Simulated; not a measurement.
## Si₆B: a bulk modulus from differences

The cell was found from a proposed guess, not taken from experiment.

Method: DFT PBE, scalar-relativistic, plane waves, PAW. Plane waves to 420 eV, a 6×6×6 mesh through Γ for the 14-atom cell and 0.10 eV Gaussian smearing; no spin polarisation.

```yaml
crystal:
  lattice:
    - [4.88322, 2.81933, 3.02458]
    - [-4.88322, 2.81933, 3.02458]
    - [0.00000, -5.63866, 3.02458]
  atoms:
    - { symbol: Si, position: [0.40063, 0.14386, 0.02220] }
    - { symbol: Si, position: [0.59937, 0.85614, 0.97780] }
    - { symbol: Si, position: [0.60491, 0.74144, 0.31050] }
    - { symbol: Si, position: [0.39509, 0.25856, 0.68950] }
    - { symbol: Si, position: [0.02220, 0.40063, 0.14386] }
    - { symbol: Si, position: [0.97780, 0.59937, 0.85614] }
    - { symbol: Si, position: [0.68950, 0.39509, 0.25856] }
    - { symbol: Si, position: [0.31050, 0.60491, 0.74144] }
    - { symbol: Si, position: [0.14386, 0.02220, 0.40063] }
    - { symbol: Si, position: [0.85614, 0.97780, 0.59937] }
    - { symbol: Si, position: [0.25856, 0.68950, 0.39509] }
    - { symbol: Si, position: [0.74144, 0.31050, 0.60491] }
    - { symbol: B, position: [0.09697, 0.09697, 0.09697] }
    - { symbol: B, position: [0.90303, 0.90303, 0.90303] }
```

The cell was set to several volumes, with shape and atoms relaxed at each where symmetry leaves them free. Pressure is positive in compression, and energies count from the lowest row. No row has a gap on its mesh.

```
row  V (Å³/atom)  P (GPa)  ΔE (meV/atom)
  1       15.704    15.72           94.7
  2       16.240    10.89           50.5
  3       16.775        ?              ?
  4       17.311     3.11            5.0
  5       17.846     0.00            0.0
  6       18.381    -2.66            4.6
  7       18.917    -4.94           17.4
  8       19.631    -7.48           45.3
```

Problem. Find B = −V·ΔP/ΔV from rows 4 and 6 and from rows 1 and 2, and from the two its slope B′ and its value B0 at zero pressure.

Solution. Rows 4 and 6 give −(17.311 + 18.381)/2 × (-2.66 − (3.11))/(18.381 − 17.311) = 96.2 GPa at a mean pressure of 0.22 GPa. Rows 1 and 2 give −(15.704 + 16.240)/2 × (10.89 − (15.72))/(16.240 − 15.704) = 143.9 GPa at a mean pressure of 13.30 GPa. So B′ = (143.9 − 96.2)/(13.30 − (0.22)) = 3.65 and B0 = 96.2 − 3.65 × (0.22) = 95.4 GPa. A third-order Birch–Murnaghan fit to all the energies gives B0 = 95.4 GPa and B′ = 4.0.

Problem. Estimate the pressure and energy of row 3.

Solution. From row 5, V0 = 17.846 × (1 + (0.00)/95.4) = 17.846 Å³/atom. Murnaghan's form P = (B0/B′)·[(V0/V)^B′ − 1] gives (95.4/3.65) × [(17.846/16.775)^3.65 − 1] = 6.62 GPa; the computed pressure is 6.71 GPa, so the estimate is off by -0.09 GPa. The work of compression from row 4, with the mean of the two pressures, gives ΔE = 5.0 + (6.62 + 3.11)/2 × (17.311 − 16.775)/160.2 × 1000 = 21.3 meV/atom (1 eV/Å³ = 160.2 GPa); the computed value is 21.3 meV/atom.

All volumes keep the k mesh of the relaxed cell. A later test with randomly moved atoms came back to the same energy, though modes that don't fit the test's cell weren't probed.

The network stiffens steadily on compression, as expected when covalent bonds are pushed up the repulsive wall of their potential. Its B0 of 95.4 GPa is close to that of diamond-type silicon. This makes sense for a framework of mostly Si–Si bonds in distorted tetrahedral coordination, where the short B–B pairs and Si–B links are too few to bring the hardness of boron-rich solids.

The difference-based B′ of 3.65 is an average over a wide pressure range. Because B′ normally falls under compression, it lies below the fitted zero-pressure value of 4.0, which probably accounts for most of the shortfall in the pressure estimated for row 3.

The missing gap also fits the bonding: boron brings one electron fewer than silicon, so a fully connected tetrahedral network is left with holes in its bonding states. This suggests a metal of the heavily p-doped kind. A smooth energy minimum doesn't show that the compound would resist separating into silicon and boron-richer silicides.

Wall times with 14 atoms in the input, where recorded: PBE cell relaxation (2 runs), 14 to 41 s each; PBE fixed-volume relaxation (7 runs), 40 to 52 s each. They ran on one thread of AMD EPYC 9R45 (Zen 5). Launch command: `dft run input.yaml --threads 1 --pin off --max-ram 2560MiB --backend cpu --events-out ev --progress --plain --runs-dir out`. Each time covers all that its run computed. The hosts were shared, and the program was a development build.
